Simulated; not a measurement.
All numbers below come from an electronic-structure code, DFT PBE, scalar-relativistic, plane waves, PAW. All cells share a 420 eV cutoff and Γ-centred k meshes spaced at most about 0.3 Å⁻¹ (about 0.25 or finer for metals, 2π included). No spin polarisation.

All energies are static (0 K, no zero-point motion).

Problem. Order these relaxed structures of MgBe2Te3 by energy, lowest first, with the energy over the lowest of them.
A.

```
Mg Be Te
1.0
     4.17016    0.00000    0.00000
    -2.08508    3.61146    0.00000
     0.00000    0.00000   10.11599
Mg Be Te
1 2 3
Cartesian
  0.0000 0.0000 5.0580
  0.0000 2.4076 8.9302
  2.0851 1.2038 1.1858
  0.0000 2.4076 6.6681
  2.0851 1.2038 3.4479
  0.0000 0.0000 0.0000
```

B.

```
Mg Be Te
1.0
     4.72380    0.00000    0.00000
     0.00000    4.72380    0.00000
     0.00000    0.00000    7.11731
Mg Be Te
1 2 3
Direct
  0.50000 0.50000 0.50011
  0.50000 0.50000 0.11040
  0.00000 0.00000 0.85669
  0.50000 0.00000 0.00604
  0.00000 0.50000 0.00604
  0.00000 0.00000 0.52072
```

C.

```
Mg Be Te
1.0
     7.38470    0.00000    0.00000
    -3.69235    6.39533    0.00000
     0.00000    0.00000    3.21713
Mg Be Te
1 2 3
Direct
  0.00000 0.00000 0.00000
  0.33333 0.66667 0.00000
  0.66667 0.33333 0.00000
  0.50000 0.00000 0.50000
  0.50000 0.50000 0.50000
  0.00000 0.50000 0.50000
```

D.

```
Mg Be Te
1.0
     7.74175    0.00000    0.00000
    -3.87088    6.70455    0.00000
     0.00000    0.00000    3.28441
Mg Be Te
1 2 3
Cartesian
  0.0000 0.0000 2.0058
  3.8709 2.2349 2.8409
  0.0000 4.4697 2.8409
  1.9354 3.3523 2.0286
  3.8709 0.0000 2.0286
  -1.9354 3.3523 2.0286
```

Solution. A (0 meV/atom), B (262 meV/atom), D (464 meV/atom), C (525 meV/atom). Forms: A P-3m1; B P4mm; D P6mm; C P6/mmm. Counting Te atoms around Be and Mg (those within 1.25 times the shortest such distance or 1.15 times the sum of covalent radii; a plus sign parts nearer from farther groups; the shortest distance is added where it is long for a bond; a slash parts the counts of unlike sites): A has Mg 6, Be 1+3; B has Mg 4 from 3.3 Å, Be 4/5; D has Mg 6 from 3.9 Å, Be 3; C has Mg 12 from 4.0 Å, Be 6. All come from invented guesses. Shaken at random and relaxed again, A falls into a cell with space group Cm (No. 8), 279 meV/atom lower and the lowest form computed, so it is a saddle point or a shallow minimum.

Spin–orbit coupling, which can matter for Te, is left out. Cells without such a test can be saddle points. Some structure types and database cells were kept out of the candidates from the start, so a known form may be missing.
